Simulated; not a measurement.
Structure: YLuN2, ordered on the rocksalt lattice (P4/mmm) with 4 atoms a cell, at its r2SCAN minimum. It is tetragonal, P4/mmm (No. 123); conventional cell a = 3.409 Å, c = 4.819 Å, 14.00 Å³ an atom. Around Y lie 6 N at 2.41 Å; around N lie 2 Y at 2.41 Å and 4 Lu at 2.41 Å; around Lu lie 6 N at 2.41 Å; around N lie 2 Lu at 2.41 Å and 4 Y at 2.41 Å.

3 runs of a PAW code on this cell differ in the functional (and in the settings that go with it). Levels are in eV from each run's valence top; v1 is the last filled band, c1 the first empty one.

Run A, mean stress +0.2 GPa (compression positive):
```
point     v5     v3     v1    c1    c2    c3
    Γ  -0.59   0.00   0.00  1.01  4.42  4.42
    X  -3.71  -2.40  -1.70  5.84  5.86  6.72
    M  -2.20  -0.56  -0.47  1.01  1.01  8.47
```

Run B, mean stress -0.1 GPa (compression positive):
```
point     v5     v3     v1    c1    c2    c3
    Γ  -0.54   0.00   0.00  0.43  3.58  3.58
    X  -2.97  -2.22  -1.60  4.98  5.04  5.80
    M  -2.02  -0.50  -0.41  0.44  0.44  7.54
```

Run C, mean stress +1.8 GPa (compression positive):
```
point     v5     v3     v1    c1    c2    c3
    Γ  -0.52   0.00   0.00  0.06  3.18  3.18
    X  -2.99  -2.17  -1.60  4.52  4.57  5.34
    M  -1.96  -0.48  -0.40  0.06  0.06  7.07
```

Q: Match the runs to PBE, r2SCAN, HSE06.

A: A is HSE06, B is r2SCAN, C is PBE. In order of the gap: PBE 0.06, r2SCAN 0.43, HSE06 1.01 eV.

The calculation is spin-unpolarised, and the structure need not be a phase that has been made.

Spin-orbit coupling is left out.

The stress of a hybrid is loosely converged in these runs.

Gaps or overlaps of about a tenth of an eV are at the limit of these meshes: between the points read a gap can be smaller or closed.

The meshes of the hybrids are coarse, so their gaps aren't converged to the digits shown.

Wall time of the runs with 4 atoms in the input: PBE band structure, 9.6 s; r2SCAN single point, 18 s; PBE relaxation, 29 s; r2SCAN relaxation, 36 s; HSE06 single point, 3.4 min. They ran on 2 threads of Arm Neoverse N1. Launch command: `dft run input.yaml --threads 2 --pin off --max-ram 2211MiB --backend cpu --events-out ev --progress --plain --runs-dir out`. This isn't a like-for-like benchmark. The hosts were shared with other jobs. The program was a development build.
